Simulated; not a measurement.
# BeBr2: a single-point run

Aim: a sound single-point run of BeBr2. The structure is shown as the input types it. The cell is built on a prototype (2H-MoS2 type) and needn't be the phase found in nature.

Computed with an electronic-structure code (density functional or hybrid calculation with the settings of its input, plane waves (as first typed), unless a step's input says otherwise).

3 further runs of the same task are left out: 3 that didn't finish.

### 1 The starting structure

The structure is hexagonal, space group P6_3/mmc (No. 194). The conventional cell has a = 3.430 Å, b = 3.430 Å, c = 12.887 Å, α = 90.00°, β = 90.00°, γ = 120.00°. Around Be (site symmetry -6m2) lie 6 Br at 2.50 Å. Br (site symmetry 3m) is surrounded by 3 Be at 2.50 Å.

As a file:

```cif
data_structure
_symmetry_space_group_name_H-M 'P6_3/mmc'
_symmetry_Int_Tables_number 194
_cell_length_a 3.4302
_cell_length_b 3.4302
_cell_length_c 12.8866
_cell_angle_alpha 90.000
_cell_angle_beta 90.000
_cell_angle_gamma 120.000
_cell_volume 131.31
loop_
_atom_site_label
_atom_site_type_symbol
_atom_site_symmetry_multiplicity
_atom_site_Wyckoff_symbol
_atom_site_fract_x
_atom_site_fract_y
_atom_site_fract_z
_atom_site_occupancy
Be1 Be 2 c 0.33333 0.66667 0.25000 1
Br1 Br 4 f 0.66667 0.33333 0.36875 1
```

### 2 Input and run

File input.yaml:

```yaml
crystal:
  lattice:
    - [3.430171782, 0.0, 0.0]
    - [-1.715085891, 2.9706159025, 0.0]
    - [0.0, 0.0, 12.8866321721]
  atoms:
    - { symbol: Be, position: [0.3333333333, 0.6666666667, 0.25] }
    - { symbol: Be, position: [0.6666666667, 0.3333333333, 0.75] }
    - { symbol: Br, position: [0.6666666667, 0.3333333333, 0.3687544865] }
    - { symbol: Br, position: [0.6666666667, 0.3333333333, 0.1312455135] }
    - { symbol: Br, position: [0.3333333333, 0.6666666667, 0.8687544865] }
    - { symbol: Br, position: [0.3333333333, 0.6666666667, 0.6312455135] }
kpoints:
  mp_grid: { grid: [6, 6, 2] }
hamiltonian:
  xc: pbe
scf:
  occupations: { method: fixed }
  n_extra_bands: 5
  max_iter: 66
output:
  forces: true
  stress: true
  eigenvalues: true
basis:
  ecutrho_ratio: 1
```

Command:

```sh
dft run input.yaml --threads 4 --pin off --max-ram 4608MiB --backend cpu --events-out ev --progress --plain --runs-dir out
```

Q: Will this input give a usable result? If not, why, and what should change?

The program finished normally, with warnings (cutoff below recommended). Its log warns: «basis.ecutrho_ratio = 1 (ecutrho = 420 eV) is below the records' recommended 1680 eV»

The suspect setting: basis.ecutrho_ratio is 1. The grid or cutoff for the density and potential is too coarse for the wavefunction basis: a density holds Fourier components up to twice the waves' wavevector.

Run again and compare: delete basis.ecutrho_ratio (the default then holds).

Of two timed runs behind this (inputs of 6 atoms), the shorter took 1.3 s of wall time and the longer 1.5 s, on 4 threads (processor not recorded). Of these: PBE single point, 1.3 s. The program was a development build.
